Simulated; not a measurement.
The elements of this relaxed trial crystal are hidden behind letters.

```
lattice vectors (Å)
   4.2233    0.0000    0.0000
   0.0000    4.2233    0.0000
   0.0000    0.0000   11.9452
fractional positions
X 0.0000 0.0000 0.0000
Z 0.5000 0.5000 0.2483
Z 0.0000 0.0000 0.5000
Z 0.5000 0.5000 0.7517
Q 0.0000 0.0000 0.7544
Q 0.5000 0.5000 0.0000
Q 0.0000 0.0000 0.2456
Q 0.5000 0.5000 0.5000
```

The calculation used DFT PBE, scalar-relativistic, plane waves, PAW. Cutoff 420 eV, Γ-centred 10×10×4 mesh (8-atom cell), Gaussian smearing of 0.10 eV, no spin polarisation.

| Item | Value |
| --- | --- |
| Space group | P4/mmm (No. 123) |
| Conventional cell | a = 4.223 Å, c = 11.945 Å |
| Volume per atom | 26.63 Å³ |
| Density | 6.77 g/cm³ |
| Formation energy | −0.51 eV/atom |
| Gap on the 10×10×4 mesh of the 8-atom cell | 0 eV (the bands meet within 0.015 eV) |

Energies are uncorrected and count from the elements' standard states at the same level.

**Question.** X is a p-block element of period 5, Z is a p-block element of period 6 and Q is a p-block element of period 3. Which elements are they?

**Answer.** X = Sn, Z = Pb, Q = S, so the formula is SnPb3S4. Density times volume gives a mean mass of 6.77 × 26.63/1.6605 = 108.6 u per atom, and this set has 108.6 u. Around Sn lie 6 S at 2.93–2.99 Å; Pb on a site of symmetry 4mm is surrounded by 6 S at 2.97–3.01 Å; around S on a site of symmetry 4mm lie 1 Sn at 2.93 Å and 5 Pb at 2.99–3.04 Å; 3 more sites not described. Other sets within the hints have nearly the same mass, so mass alone doesn't settle it; this one was computed.

These runs have no spin–orbit coupling, which can matter for Pb. The zero gap may come from the functional, which often closes small gaps. Symmetry constrained the relaxation, so the result can be a saddle point.

Wall-clock times with 8 atoms in the input, where recorded: PBE single point, 2.3 s; PBE cell relaxation (2 runs), 22 to 31 s each. They ran on one thread of AMD EPYC 9R45 (Zen 5). Launch command: `dft run input.yaml --threads 1 --pin off --max-ram 2560MiB --backend cpu --events-out ev --progress --plain --runs-dir out`. Each time covers all that its run computed. The hosts were shared, so the times are rough. The program was a development build.
